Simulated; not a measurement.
Input

```yaml
crystal:
  lattice:
    - [-1.3978407033, 1.3978407033, 1.3978407033]
    - [1.3978407033, -1.3978407033, 1.3978407033]
    - [1.3978407033, 1.3978407033, -1.3978407033]
  atoms:
    - { symbol: Ni, position: [0.0, 0.0, 0.0] }
hamiltonian:
  xc: pbe
  pseudopotentials:
    kind: paw
    paw:
      Ni: "pseudopotentials/Ni.paw"
basis:
  ecutwfc: 420
  fft_grid_basis: typed
kpoints:
  mp_grid: { grid: [26, 26, 26], shift: [0, 0, 0] }
magnetization:
  spin_polarized: false
scf:
  occupations: { method: fermi_dirac, width: 0.1 }
```

Terminal output

```
Engine: dft, x86_64-unknown-linux-gnu
Pseudopotentials: kind: paw
Pseudopotential: Ni, paw, valence charge 18, recommended cutoff 420 eV (normal) 
Functional definition: PBE
  parameter kappa = 0.804
  parameter beta = 0.06672455060314922
  exchange = pbe_x(kappa = kappa, mu = beta*pi^2/3)
  correlation = pbe_c(beta = beta)
Crystal: 1 atoms, lattice volume = 10.925 Å³
Basis set: ecut = 420 eV, 201 PW (Γ)
Bands: 13, of which v1, the nominal top of the filled ones, is band 9 counted from 1 (8 counted from 0)
Symmetry: 48 space group operations
Space group: Im-3m (ITA 229), of the structure as read, at distance tolerance 2.2e-5 Å
k-points: 511 of 17576
Non-local potential: Ni, projectors of the file, l = 0: 3, l = 1: 2, l = 2: 3, l = 3: 1
PAW form: soft (Blöchl's): semilocal exchange-correlation on the pseudo side does not see the compensation charge
PAW one-centre angular grid: Ni, 590 points (default); XC on 64 Gauss nodes
Initial density: superposition of atomic densities (neutral atoms: chi_scale 0, normalization atom), corrected by the library's trained network
Initial wavefunctions: pseudopotential atomic-orbital guess
Functional: x = pbe(κ = 0.804, μ = 0.2195149727645171), c = pbe(β = 0.06672455060314922)
SCF iter   1: F=—  HF=-5839.638737 eV  |F-HF|=—  |Δ(HF+E_count)|=         —  Δρ=1.49e-3  dr2=6.33e-5  ethr=1.77e-3  ⟨swp⟩=5.0  Hψ=34809  notcnv=0
SCF iter   2: F=—  HF=-5839.638748 eV  |F-HF|=—  |Δ(HF+E_count)|=   1.07e-5  Δρ=1.28e-3  dr2=7.99e-5  ethr=3.52e-7  ⟨swp⟩=2.2  Hψ=14314  notcnv=0
SCF iter   3: F=—  HF=-5839.638760 eV  |F-HF|=—  |Δ(HF+E_count)|=   1.16e-5  Δρ=6.22e-4  dr2=1.53e-5  ethr=3.52e-7  ⟨swp⟩=1.0  Hψ=6655  notcnv=0
SCF iter   4: F=—  HF=-5839.638775 eV  |F-HF|=—  |Δ(HF+E_count)|=   1.58e-5  Δρ=3.15e-4  dr2=5.86e-6  ethr=8.49e-8  ⟨swp⟩=2.0  Hψ=9251  notcnv=0
SCF iter   5: F=—  HF=-5839.638775 eV  |F-HF|=—  |Δ(HF+E_count)|=   9.23e-7  Δρ=1.57e-4  dr2=1.45e-6  ethr=3.26e-8  ⟨swp⟩=1.0  Hψ=6658  notcnv=0
SCF iter   6: F=—  HF=-5839.638774 eV  |F-HF|=—  |Δ(HF+E_count)|=   2.83e-7  Δρ=4.64e-5  dr2=1.29e-7  ethr=8.08e-9  ⟨swp⟩=1.1  Hψ=6912  notcnv=0
SCF iter   7: F=-5839.638774 eV  HF=-5839.638774 eV  |F-HF|=1.48e-8  |Δ(HF+E_count)|=   2.31e-8  Δρ=1.60e-5  dr2=1.60e-8  ethr=5.56e-10  ⟨swp⟩=2.1  Hψ=13472  notcnv=0
SCF 1 converged in 7 iterations: F = -5839.638774 eV  dr2 = 1.60e-8
SCF converged after 7 iterations
Free energy (F): -5839.638774 eV
Harris-Foulkes:  -5839.638774 eV  (|F-HF|=1.48e-8)
Internal energy: -5839.569726 eV  (E = F + TS)
E sigma→0 (E₀):  -5839.604250 eV
Entropy (-TS):   -0.069048 eV (-69.048 meV/atom)
Fermi energy:    17.889052 eV
--- Per-component energies (eV) ---
  E_band       = -284.549249
  E_kinetic    = 282.416854
  E_local      = -3445.823069  (includes V_loc(G=0)·N_el)
  E_nonlocal   = 636.493976
  E_hartree    = 1439.019108
  E_xc         = -84.686442
  E_vxc        = -109.197234  (∫ρ·V_xc dr)
  E_paw        = -1630.380400  (= ΣΔE_a)
  E_vpaw       = -526.468761  (= ΣTr[D̂ρ^β])
  E_aug_tail   = 0.000484  (compensation charges beyond the density's cutoff)
  E_ewald      = -3036.610238
  E_smearing   = -0.069048  (= −TS)
  E_closure    = 0.000000  (closes the sum)
  Σ components = -5839.638774   (vs F -5839.638774, Δ=0.00e0)
```

The run behind this took 9.6 s on one thread (processor not recorded). The program was a development build.
